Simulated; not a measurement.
Band transport in Ga2AsN

All numbers below come from DFT PBEsol, scalar-relativistic, plane waves, PAW. Cutoff 420 eV, 12×12×8 k-points (Γ-centred), Fermi-Dirac smearing of 0.15 eV. No spin polarisation.

The cell, relaxed at this level:
```yaml
crystal:
  lattice:
    - [3.56695, 0.00000, 0.00000]
    - [-1.78348, 3.08907, 0.00000]
    - [0.00000, 0.00000, 6.02921]
  atoms:
    - { symbol: Ga, position: [0.33333, 0.66667, 0.95715] }
    - { symbol: Ga, position: [0.66667, 0.33333, 0.55089] }
    - { symbol: As, position: [0.33333, 0.66667, 0.36588] }
    - { symbol: N, position: [0.66667, 0.33333, 0.87408] }
```

The cell was built by swapping an element in a database structure (itself possibly hypothetical) and relaxing; it need not be the stable form of this composition. In a metal these results depend on the k mesh and the smearing.

Constant relaxation time and rigid bands. The levels are interpolated over the whole zone and filled by a Fermi function at the stated temperature, with the chemical potential set by the electron count. Seebeck coefficients of a few μV/K are small differences and uncertain even in sign.

Question: Give the Drude plasma energies, the density of states at the chemical potential and σ/τ at 300 K.

Answer:
```
Plasma energy xx, yy, zz                : 2.93, 2.93, 1.95 eV
Density of states (thermally broadened) : 0.55 states/eV/cell
Conductivity over τ, xx, yy, zz         : 1.8, 1.8, 0.8 ×10²⁰ (Ω·m·s)⁻¹
```

Question: And the Seebeck coefficient (μV/K)?

Answer:
```tsv
T (K)	Sxx	Syy	Szz
300	3.4	3.4	-14.4
600	5.4	5.4	-25.3
900	10.0	10.0	-33.2
```

Cost: 1 run of about 15 core-minutes, on Arm Neoverse V1 (shared hosts).